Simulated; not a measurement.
All numbers below come from DFT PBE, scalar-relativistic, plane waves, PAW. Settings: cutoff 420 eV, Γ-centred meshes spaced at most about 0.3 Å⁻¹, and about 0.25 Å⁻¹ or finer for metals (2π included), Gaussian smearing. No spin polarisation.

All energies are static (0 K, no zero-point motion).

Two relaxed structures of La2NbO5:

A.

```yaml
crystal:
  lattice:
    - [-2.00621, 2.00621, 7.08137]
    - [2.00621, -2.00621, 7.08137]
    - [2.00621, 2.00621, -7.08137]
  atoms:
    - { symbol: La, position: [0.34036, 0.34036, 0.00000] }
    - { symbol: La, position: [0.65964, 0.65964, 0.00000] }
    - { symbol: Nb, position: [0.00000, 0.00000, 0.00000] }
    - { symbol: O, position: [0.99507, 0.49507, 0.50000] }
    - { symbol: O, position: [0.50493, 0.00493, 0.50000] }
    - { symbol: O, position: [0.13906, 0.13906, 0.00000] }
    - { symbol: O, position: [0.86094, 0.86094, 0.00000] }
    - { symbol: O, position: [0.25000, 0.75000, 0.50000] }
```

B.

```yaml
crystal:
  lattice:
    - [-1.98937, 1.98937, 7.99218]
    - [1.98937, -1.98937, 7.99218]
    - [1.98937, 1.98937, -7.99218]
  atoms:
    - { symbol: La, position: [0.35046, 0.35046, 0.00000] }
    - { symbol: La, position: [0.69082, 0.69082, 0.00000] }
    - { symbol: Nb, position: [0.99411, 0.99411, 0.00000] }
    - { symbol: O, position: [0.10907, 0.10907, 0.00000] }
    - { symbol: O, position: [0.46452, 0.96452, 0.50000] }
    - { symbol: O, position: [0.96452, 0.46452, 0.50000] }
    - { symbol: O, position: [0.26575, 0.76575, 0.50000] }
    - { symbol: O, position: [0.76575, 0.26575, 0.50000] }
```

Question: Which would you expect to be lower, and how large is the difference?

Answer: B is lower, by 172 meV/atom. A has space group I-4m2 (No. 119), 14.3 Å³/atom and no gap on its mesh; B has space group I4mm (No. 107), 15.8 Å³/atom and no gap. Counting O atoms around La and Nb (those within 1.25 times the shortest such distance or 1.15 times the sum of covalent radii, 1.27 where that leaves under three; a plus sign parts nearer from farther groups), A has La 2+9, Nb 6 and B has La 4+4, Nb 1+4. The lower one is the more open, so pressure narrows the difference. Both come from invented guesses. The lowest form computed isn't among them: it has space group I4/m (No. 87), 15.8 Å³/atom and lies 55 meV/atom below the best shown.

In I-4m2, I4mm an odd number of electrons in the primitive cell allows no gap without spin; a larger cell or a magnetic state could open one. A magnetic state wasn't ruled out in cells without spin, among them I-4m2, I4mm. Cells relaxed within their symmetry can be saddle points. Some structure types and database cells were kept out of the candidates from the start, so a known form may be missing.
